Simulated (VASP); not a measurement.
# AgCl: molecular dynamics of the melt, by tags of the pair correlation

AgCl, Fm-3m (no. 225), 32 atoms in the cell. PBE, molecular dynamics; PAW potentials Ag, Cl (PBE set).

| Tags of the pair correlation | Mean pressure (GPa) | Mean temperature (K) | Spread of the conserved energy (meV/atom) | Rise of the mean potential energy above the start (meV/atom) | Electronic steps per ionic step after the first | Time (s) |
|---|---|---|---|---|---|---|
| defaults | 0.32 | 802 | 0.21 | -53.1 | 4.0 | 1830 |
| NPACO 128, APACO 8 | 0.32 | 802 | 0.21 | -53.1 | 4.0 | 1838 |

Limits: 800 fs of 32 atoms are too short for converged averages.

## Input of the first row

INCAR.step1:
```
GGA = PE
PREC = Normal
ENCUT = 340
EDIFF = 1E-5
NELMIN = 4
NELM = 60
ALGO = Normal
LREAL = Auto
LASPH = T
ISMEAR = 0
SIGMA = 0.05
ISYM = 0
LWAVE = F
LCHARG = F
IBRION = 0
POTIM = 2.0
ISIF = 2
RANDOM_SEED = 799378 0 0
NSW = 150
TEBEG = 1600
TEEND = 1600
MDALGO = 0
SMASS = -1
NBLOCK = 5
NCORE = 4
```

INCAR.step2, as INCAR.step1 but for:
```
- NSW = 150
- TEEND = 1600
+ NSW = 100
+ TEEND = 800
```

INCAR.step3, as INCAR.step2 but for:
```
- NSW = 100
- TEBEG = 1600
- MDALGO = 0
- SMASS = -1
- NBLOCK = 5
+ NSW = 400
+ TEBEG = 800
+ MDALGO = 2
+ SMASS = 0
```

KPOINTS:
```
k-points
0
Gamma
  1 1 1
```

POSCAR.step1:
```
AgCl
1.0
    0.0000000000      6.0454956893      6.0454956893
    6.0454956893      0.0000000000      6.0454956893
   12.0909913785     12.0909913785      0.0000000000
Ag Cl
16 16
Direct
    0.0000000000      0.0000000000      0.0000000000
    0.0000000000      0.0000000000      0.2500000000
    0.0000000000      0.0000000000      0.5000000000
    0.0000000000      0.0000000000      0.7500000000
    0.0000000000      0.5000000000      0.0000000000
    0.0000000000      0.5000000000      0.2500000000
    0.0000000000      0.5000000000      0.5000000000
    0.0000000000      0.5000000000      0.7500000000
    0.5000000000      0.0000000000      0.0000000000
    0.5000000000      0.0000000000      0.2500000000
    0.5000000000      0.0000000000      0.5000000000
    0.5000000000      0.0000000000      0.7500000000
    0.5000000000      0.5000000000      0.0000000000
    0.5000000000      0.5000000000      0.2500000000
    0.5000000000      0.5000000000      0.5000000000
    0.5000000000      0.5000000000      0.7500000000
    0.2500000000      0.2500000000      0.1250000000
    0.2500000000      0.2500000000      0.3750000000
    0.2500000000      0.2500000000      0.6250000000
    0.2500000000      0.2500000000      0.8750000000
    0.2500000000      0.7500000000      0.1250000000
    0.2500000000      0.7500000000      0.3750000000
    0.2500000000      0.7500000000      0.6250000000
    0.2500000000      0.7500000000      0.8750000000
    0.7500000000      0.2500000000      0.1250000000
    0.7500000000      0.2500000000      0.3750000000
    0.7500000000      0.2500000000      0.6250000000
    0.7500000000      0.2500000000      0.8750000000
    0.7500000000      0.7500000000      0.1250000000
    0.7500000000      0.7500000000      0.3750000000
    0.7500000000      0.7500000000      0.6250000000
    0.7500000000      0.7500000000      0.8750000000
```

Commands (each step's output is kept before the next begins):
```
cat potpaw_PBE.64/Ag/POTCAR potpaw_PBE.64/Cl/POTCAR > POTCAR
cp INCAR.step1 INCAR
cp POSCAR.step1 POSCAR
mpirun -np 8 vasp_gam > vasp.out
cp CONTCAR POSCAR
cp INCAR.step2 INCAR
mpirun -np 8 vasp_gam > vasp.out
cp CONTCAR POSCAR
cp INCAR.step3 INCAR
mpirun -np 8 vasp_gam > vasp.out
```

Changes of the last row against the first:
```
(step 3)
+ NPACO = 128
+ APACO = 8
```

VASP 6.6.1 took 1830 s on 8 cores (Intel Xeon 6975P-C (Granite Rapids)), a shared host.
